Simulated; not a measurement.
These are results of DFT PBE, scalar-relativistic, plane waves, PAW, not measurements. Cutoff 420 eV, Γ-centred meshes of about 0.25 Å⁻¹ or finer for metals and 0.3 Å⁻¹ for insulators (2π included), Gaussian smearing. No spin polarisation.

Relaxed structures of Si3B2C2, with energies over the first row. Coordination counts B or Si atoms around C (for each partner element, those within 1.25 times its shortest distance or 1.15 times the sum of covalent radii, where it is the nearest in units of that sum or under 1.3).

```json
{"#": "1", "form": "I-4m2", "sites": "Si 4e, 2d, 4e, 2a; B 4f, 4e; C 4f, 4f", "V (Å³/atom)": "10.5", "coordination": "C 4", "ΔE (meV/atom)": "0"}
{"#": "2", "form": "Immm", "sites": "Si 4i, 2b; B 4j; C 4i", "V (Å³/atom)": "11.5", "coordination": "C 3", "ΔE (meV/atom)": "367"}
```

A further structure, relaxed alike:

```cif
data_structure
_symmetry_space_group_name_H-M 'Immm'
_symmetry_Int_Tables_number 71
_cell_length_a 4.8572
_cell_length_b 5.3908
_cell_length_c 5.6350
_cell_angle_alpha 90.000
_cell_angle_beta 90.000
_cell_angle_gamma 90.000
_cell_volume 147.55
loop_
_atom_site_label
_atom_site_type_symbol
_atom_site_symmetry_multiplicity
_atom_site_Wyckoff_symbol
_atom_site_fract_x
_atom_site_fract_y
_atom_site_fract_z
_atom_site_occupancy
Si1 Si 4 e 0.74607 0.00000 0.00000 1
Si2 Si 2 c 0.00000 0.00000 0.50000 1
B1 B 4 j 0.00000 0.50000 0.19176 1
C1 C 4 g 0.00000 0.27459 0.00000 1
```

**Question.** Where does it fall in the ranking, and at what energy?

**Answer.** It is the highest, 533 meV/atom above row 1, with space group Immm (No. 71) and 10.5 Å³/atom. Counting B or Si atoms around C, this cell and row 1 both have C 4. This cell holds Si–Si chains (shortest 2.39 Å); row 1 holds B–B chains (shortest 1.65 Å). Around Si on a site of symmetry 2mm lie 2 C at 1.93 Å, 2 B at 2.11 Å, 2 Si at 2.39–2.47 Å and 4 Si at 2.95–3.08 Å; Si on a site of symmetry mmm has 4 B at 2.66 Å, 4 C at 2.72 Å and 8 Si at 2.95–3.08 Å; B has 2 C at 1.63 Å, 2 Si at 2.11 Å, 1 B at 2.16 Å and 2 Si at 2.66 Å; C is surrounded by 2 B at 1.63 Å, 2 Si at 1.93 Å, 1 C at 2.43 Å and 2 Si at 2.72 Å.

Even the lowest cell shown lies +0.06 eV/atom against the elements' standard structures at this level. Trial moments fell under 0.15 μB along the way in Immm; another start might hold them. Cells relaxed within their symmetry can be saddle points. Some candidate types were left out of the draw beforehand, so a known form may be missing.

Wall-clock times, where recorded: PBE single point (4 runs, 7 atoms), 26 to 60 s each on one thread; PBE cell relaxation (3 runs, 7 to 14 atoms), 87 s to 7.3 min each on 1 to 4 threads. They ran on Intel Xeon Platinum 8259CL (Skylake/Cascade Lake). Launch command of the longest: `dft run input.yaml --threads 1 --pin off --max-ram 2560MiB --backend cpu --events-out ev --progress --plain --runs-dir out`. Each time covers all that its run computed. The hosts were shared, and the program was a development build.
